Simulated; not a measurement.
Computed with DFT PBE, scalar-relativistic, plane waves, PAW. Settings: cutoff 420 eV, Γ-centred meshes spaced at most about 0.3 Å⁻¹, and about 0.25 Å⁻¹ or finer for metals (2π included), Gaussian smearing. No spin polarisation.

These are static total energies at zero pressure.

Task: Order these relaxed structures of Be3ZnO by energy, lowest first, with the energy over the lowest of them.
A.

```
Be Zn O
1.0
     2.49671    1.44148    2.57148
    -2.49671    1.44148    2.57148
     0.00000   -2.88296    2.57148
Be Zn O
3 1 1
Direct
  0.39935 0.39935 0.93648
  0.93648 0.39935 0.39935
  0.39935 0.93648 0.39935
  0.97679 0.97679 0.97679
  0.58942 0.58942 0.58942
```

B.

```
Be Zn O
1.0
     4.68817    0.00000    0.00000
    -2.34408    4.06007    0.00000
     0.00000    0.00000    2.53846
Be Zn O
3 1 1
Direct
  0.49744 0.50256 0.00000
  0.49744 0.99488 0.00000
  0.00512 0.50256 0.00000
  0.00000 0.00000 0.00000
  0.66667 0.33333 0.50000
```

C.

```
Be Zn O
1.0
     3.77430    0.00000    0.00000
    -1.88715    3.26864    0.00000
     0.00000    0.00000    4.16539
Be Zn O
3 1 1
Direct
  0.66667 0.33333 0.73037
  0.66667 0.33333 0.26963
  0.33333 0.66667 0.50000
  0.00000 0.00000 0.50000
  0.33333 0.66667 0.00000
```

Result: A (0 meV/atom), B (140 meV/atom), C (633 meV/atom). Forms: A R3m; B P-6m2; C P-6m2. Counting Be or Zn atoms around O (for each partner element, those within 1.25 times its shortest distance or 1.15 times the sum of covalent radii, where it is the nearest in units of that sum or under 1.3; a plus sign parts groups by distance over the sum of covalent radii; the shortest distance is added where it exceeds 1.18 times the sum of covalent radii): A has O 3; B has O 6; C has O 2+6 from 2.1 Å. All come from invented guesses. Shaken at random and relaxed again, B falls into a cell with space group Cm (No. 8), 0.35 eV/atom lower and the lowest form computed, so it is a saddle point or a shallow minimum.

Cells without such a test can be saddle points. Some candidate types were left out of the draw beforehand, so a known form may be missing.
